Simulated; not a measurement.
**Time and memory for CaMgAsO4F**

```yaml
crystal:
  lattice:
    - [3.3771110643, -4.5162801075, 0.0]
    - [3.3771110643, 4.5162801075, 0.0]
    - [-2.7973532327, 0.0, 6.5412943021]
  atoms:
    - { symbol: Ca, position: [0.3361094009, 0.6710231308, 0.7509669013] }
    - { symbol: Ca, position: [0.6710231308, 0.3361094009, 0.2509669013] }
    - { symbol: Mg, position: [1.0035650941, 0.0035607631, 0.5009739929] }
    - { symbol: Mg, position: [0.0035607631, 1.0035650941, 0.0009739929] }
    - { symbol: As, position: [0.6823536025, 0.3247774816, 0.7509770521] }
    - { symbol: As, position: [0.3247774816, 0.6823536025, 0.2509770521] }
    - { symbol: O, position: [0.7444910242, 0.6198455466, 0.9244650769] }
    - { symbol: O, position: [0.6198455466, 0.7444910242, 0.4244650769] }
    - { symbol: O, position: [0.1047087641, 0.67496005, 0.380845924] }
    - { symbol: O, position: [0.67496005, 0.1047087641, 0.880845924] }
    - { symbol: O, position: [0.9024248271, 0.3321719835, 0.6211105577] }
    - { symbol: O, position: [0.3321719835, 0.9024248271, 0.1211105577] }
    - { symbol: O, position: [0.3872794387, 0.2626127678, 0.577487235] }
    - { symbol: O, position: [0.2626127678, 0.3872794387, 0.077487235] }
    - { symbol: F, position: [0.0855699344, 0.9215461908, 0.7509732601] }
    - { symbol: F, position: [0.9215461908, 0.0855699344, 0.2509732601] }
kpoints:
  mp_grid: { grid: [4, 4, 4] }
scf:
  occupations: { method: fermi_dirac, width: 0.02 }
hamiltonian:
  xc: r2scan
  pseudopotentials: { kind: paw }
output:
  forces: true
  stress: true
  populations: true
  efg:
    quadrupole_moments_barn: { Ca: -0.0408, Mg: 0.1994, As: 0.311, O: -0.02558 }
    contact_densities: true
relax:
  f_tol: 0.02
  max_steps: 60
```

```sh
dft run input.yaml --threads 4 --pin off --max-ram 8192MiB --backend cpu --events-out ev --progress --plain --runs-dir out
```

It runs on 4 threads of Arm Neoverse V1 (aarch64; 8 cores open to the job, memory cap 8.0 GiB, no GPU), a shared host with a load of 0.9 a core.

**Question.** How much time and memory should be set aside?

**Answer.** About 82 s of wall time (5.2 min of CPU time) and 1.5 GiB. The run holds 132 valence electrons in 82 bands, about 5071 plane waves a k-point and 24 irreducible k-points, and took 23 SCF iterations, over 4 ionic steps. Times on a shared host vary by tens of per cent.
